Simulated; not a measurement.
# I (bcc type): a single-point run

The task is a single-point run on I (bcc type).

Computed with an electronic-structure code (DFT, PBE, all-electron LAPW, scalar-relativistic, unless a step's input says otherwise).

1 further run of the same task is left out (set aside as unsound or not needed).

**1. The starting structure**

It takes space group Im-3m (No. 229, cubic). Conventional cell: a = 3.946 Å, b = 3.946 Å, c = 3.946 Å, α = 90.00°, β = 90.00°, γ = 90.00°. I (site symmetry m-3m) has 8 I at 3.42 Å as nearest neighbours.

Structure file:

```
I
1.0
    -1.97312    1.97312    1.97312
     1.97312   -1.97312    1.97312
     1.97312    1.97312   -1.97312
I
1
Direct
  0.00000 0.00000 0.00000
```

**2. The run**

input.yaml reads:

```yaml
crystal:
  lattice:
    - [-1.9731175766, 1.9731175766, 1.9731175766]
    - [1.9731175766, -1.9731175766, 1.9731175766]
    - [1.9731175766, 1.9731175766, -1.9731175766]
  atoms:
    - { symbol: I, position: [0.0, 0.0, 0.0] }
kpoints:
  mp_grid: { grid: [13, 13, 13] }
scf:
  occupations: { method: fermi_dirac, width: 0.1 }
  convergence: { dr2_threshold: 1.0e-16 }
  max_iter: 75
hamiltonian:
  xc: pbe
  pseudopotentials: { kind: all_electron, lapw: { basis_error: 0.001 } }
output:
  forces: true
  stress: true
  eigenvalues: true
  populations: true
```

Command:

```bash
$ dft run input.yaml --threads 1 --pin off --max-ram 2048MiB --backend cpu --events-out ev --progress --plain --runs-dir out
```

Q: Will this input give a usable result? If not, why, and what should change?

This run ends as converged. Convergence says nothing about whether the input makes sense.

The suspect setting: scf.convergence.dr2_threshold is 1.0e-16. What could go wrong: threshold needlessly tight. Once met, so tight a threshold does no harm; it costs cycles.

Run again and compare: delete scf.convergence.dr2_threshold (the default then holds).

Timing: of two timed runs behind this, the shorter took 5.3 s of wall time and the longer 8.3 s, on one thread of Arm Neoverse V1. The hosts were shared with other jobs. The program was a development build.
